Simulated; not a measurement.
Level of theory: DFT PBE, scalar-relativistic, plane waves, PAW. Plane waves to 420 eV, a 20×20×20 mesh through Γ for the 3-atom cell and 0.10 eV Gaussian smearing; collinear spin.

Formation energies are uncorrected and refer to the elements' standard structures at the same level.

Question: Find a candidate tetragonal metal with formula ScAl2, with a formation energy near −0.25 eV/atom, a density near 2.95 g/cm³ and a net moment near 0.1 μB per atom, in a cell of 3 atoms.

Answer: ScAl2, space group I4/mmm (No. 139). Sc is surrounded by 8 Al at 2.99 Å, 4 Sc at 3.14 Å and 2 Al at 3.66 Å; Al has 4 Al at 2.77 Å, 4 Sc at 2.99 Å, 4 Al at 3.14 Å and 1 Sc at 3.66 Å.

```
Sc Al
1.0
    -1.57018    1.57018    5.65176
     1.57018   -1.57018    5.65176
     1.57018    1.57018   -5.65176
Sc Al
1 2
Cartesian
  0.0000 0.0000 0.0000
  0.0000 0.0000 7.6472
  0.0000 0.0000 3.6563
```

* Volume per atom: 18.58 Å³
* Density: 2.95 g/cm³
* Formation energy: −0.25 eV/atom
* Gap on the 20×20×20 mesh of the 3-atom cell: 0 eV (a metal)
* Net moment per atom: 0.11 μB
* Moment by site: Sc 0.2 μB

The cell was found from a structure generator's guess, not taken from experiment. The answer needn't be unique; the calculation gave this one.

Another magnetic order may lie lower. A structure relaxed within its symmetry needn't be a true minimum. Another cell of ScAl2 relaxed alike but without spin, in Cmcm, lies 68 meV/atom lower, so this cell isn't the stable form at this level. Site moments count only spheres around the atoms; the net moment includes the space between them.

Wall-clock times, where recorded: PBE single point (2 runs, 3 atoms), 3.9 to 17 s each; PBE cell relaxation (3 runs, 3 to 6 atoms), 41 s to 15 min each. They ran on one thread of Intel Xeon at 2.5 GHz (Skylake/Cascade Lake). Launch command: `dft run input.yaml --threads 1 --pin off --max-ram 2560MiB --backend cpu --events-out ev --progress --plain --runs-dir out`. The times give a sense of scale, and aren't a controlled comparison. The hosts were shared, so the times are rough. The program was a development build.
